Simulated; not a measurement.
# AgAu: convergence with k mesh

Input of the first run (k mesh 3 × 3 × 3); the others differ in this setting and in those tied to it:

File input.yaml:

```yaml
crystal:
  lattice:
    - [0.0, 2.83370717, 2.83370717]
    - [2.83370717, 0.0, 2.83370717]
    - [2.83370717, 2.83370717, 0.0]
  atoms:
    - { symbol: Ag, position: [0.5, 0.5, 0.5] }
    - { symbol: Ag, position: [0.75, 0.75, 0.75] }
    - { symbol: Au, position: [0.0, 0.0, 0.0] }
    - { symbol: Au, position: [0.25, 0.25, 0.25] }
hamiltonian:
  xc: r2scan
  pseudopotentials: { kind: paw }
kpoints:
  mp_grid: { grid: [3, 3, 3] }
scf:
  occupations: { method: gaussian, width: 0.1 }
output:
  forces: true
  stress: true
  eigenvalues: true
```

Potentials or basis: built-in PAW.

Run with:

```bash
$ dft run input.yaml --threads 2 --pin off --max-ram 5632MiB --backend cpu --events-out ev --progress --plain --runs-dir out
```

The cell was built by a generator and needn't be a form met in nature.

Hardware: 2 threads of Arm Neoverse V1, with other jobs on the host.

```tsv
k mesh	energy less the tightest run, at zero smearing (meV/atom)	pressure (GPa)	SCF cycles	CPU time (s)	peak memory (GiB)
3 × 3 × 3	72.16	184.45	7	2.5	0.41
4 × 4 × 4	-12.42	180.84	7	3.5	0.42
5 × 5 × 5	22.61	180.99	7	3.9	0.42
6 × 6 × 6	8.37	181.46	7	5.2	0.44
7 × 7 × 7	3.30	180.79	7	6.1	0.45
9 × 9 × 9	-0.88	180.86	7	9.6	0.48
11 × 11 × 11	-1.39	181.08	7	15	0.51
13 × 13 × 13	0.00	180.93	7	21	0.55
```

Not settled before the last step: the energy (to 1 meV/atom), the pressure (to 0.1 GPa). Meshes of other sizes hit other points, so gaps and Fermi surfaces needn't settle smoothly. The tightest run that finished is the yardstick and may itself not be fully converged.

Caveat, for the tightest run too: the pressure on the cell as given is tens of GPa; the PAW data sets come from PBE, with cores solved anew for the run's functional, which leaves a small shift of forces and pressure. Spin-orbit coupling is left out, which matters for the levels of Au.
